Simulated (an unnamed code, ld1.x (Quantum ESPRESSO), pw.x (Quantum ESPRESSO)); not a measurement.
**Equation-of-state test of one TM potential (magnesium (Mg))**

```json
{
 "Element": "Mg (Z = 12)",
 "Generator": "ld1.x (Quantum ESPRESSO) 7.5",
 "Type": "norm-conserving Troullier–Martins (Kleinman–Bylander form)",
 "Functional": "PBEsol",
 "Relativity": "scalar-relativistic",
 "Frozen core": "[Ne]",
 "Valence charge": "2",
 "Reference configuration": "3s1.75 3p0.25",
 "Partial waves": "3p (bound): rc 2.40 bohr; 3d channel at -0.2 Ry: rc 2.85 bohr; 3s (bound): rc 2.80 bohr",
 "Local potential": "the s channel",
 "Core correction": "none"
}
```

Crystal test: bcc Mg in pw.x 7.5, no spin, 13³ k-points, Fermi–Dirac smearing 0.01 Ry, cutoffs 35/140 Ry. The reference is all-electron LAPW (unnamed code) with the same functional, mesh and smearing; V0 and B0 come from Birch–Murnaghan fits to the pressures at five volumes. Errors are pseudo minus all-electron; Δ is the rms difference of the E(V) curves that follow from these fits, minima aligned, over ±6 % about the mean V0. Mesh and smearing are coarse, so the numbers serve the comparison and aren't converged zero-temperature values; the lattice is a test structure that the element need not adopt.

All-electron: a0 = 3.559 Å (V0 = 22.55 Å³/atom), B0 = 36.1 GPa.

Question: How far does the potential miss the all-electron equation of state?

Answer: mean pressure error (GPa): -0.67; a0 (Å): 3.537; a0 error (%): -0.63; B0 error (%): +0.5; Δ (meV/atom): 3.3. This is a poor potential for the solid.

| V (Å³/atom) | P all-electron (GPa) | P pseudo (GPa) |
| --- | --- | --- |
| 21.324 | 2.25 | 1.44 |
| 21.885 | 1.14 | 0.41 |
| 22.446 | 0.16 | -0.51 |
| 23.007 | -0.70 | -1.31 |
| 23.568 | -1.46 | -2.02 |

Question: At the middle volume, how do free energy and pressure move when the wave cutoff is lowered (ecutrho kept at four times it)?

Answer:

| cutoff (Ry) | shift of F (meV/atom) | shift of P (GPa) |
| --- | --- | --- |
| 16 | +4.5 | -0.07 |
| 21 | +0.9 | -0.01 |
| 28 | +0.3 | -0.01 |

The run at the middle volume (84 k-points, 7 iterations) took about 3.6 s on one core of a shared host (Neoverse-V2, 96 threads, 742 GiB, load 19).
